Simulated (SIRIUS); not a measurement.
Here is a SIRIUS 7.10.0 calculation.

Contents of sirius.json:

```json
{
  "control": {
    "processing_unit": "cpu",
    "verbosity": 2,
    "num_bands_to_print": 26,
    "print_forces": true,
    "print_stress": true
  },
  "parameters": {
    "electronic_structure_method": "pseudopotential",
    "xc_functionals": ["XC_LDA_X", "XC_LDA_C_PW"],
    "gk_cutoff": 9.2,
    "pw_cutoff": 18.4,
    "ngridk": [7, 7, 7],
    "shiftk": [0, 0, 0],
    "smearing": "fermi_dirac",
    "smearing_width": 0.0018374661,
    "num_bands": 26,
    "num_mag_dims": 0,
    "num_dft_iter": 100,
    "energy_tol": 1e-08,
    "density_tol": 1e-06
  },
  "iterative_solver": {
    "type": "davidson",
    "min_tolerance": 1e-09,
    "tolerance_scale": [0.1, 0.25]
  },
  "mixer": {
    "type": "anderson",
    "beta": 0.7,
    "max_history": 8
  },
  "settings": {
    "tol_ne": 1e-10,
    "pseudo_grid_cutoff": 6.5
  },
  "unit_cell": {
    "lattice_vectors": [
      [6.72589485463, 0.0, 0.0],
      [0.0, 6.72589485463, 0.0],
      [0.0, 0.0, 6.72589485463]
    ],
    "atom_coordinate_units": "lattice",
    "atom_types": ["Pt", "Te"],
    "atom_files": {
      "Te": "Te.json",
      "Pt": "Pt.json"
    },
    "atoms": {
      "Pt": [
        [0.0, 0.0, 0.0]
      ],
      "Te": [
        [0.5, 0.5, 0.5]
      ]
    }
  }
}
```

Potentials or basis: PseudoDojo 0.4.1 PBE standard (scalar relativistic).

Run with:

```console
$ upf_to_json Te.upf
$ upf_to_json Pt.upf
$ OMP_NUM_THREADS=1 sirius.scf --input=sirius.json --output=out.json --task=0
```

(1) Estimate the pressure.

(2) Estimate the band gap on the k mesh.

Results:

(1) -16.3 GPa.

(2) none (metal or under the smearing width).

Caveat: the potentials were made for another functional, which shifts forces and pressure.

Time and hardware: the LDA single point behind this (2 atoms in its input) took 54 s on one thread of Arm Neoverse V2. The host was shared with other jobs.
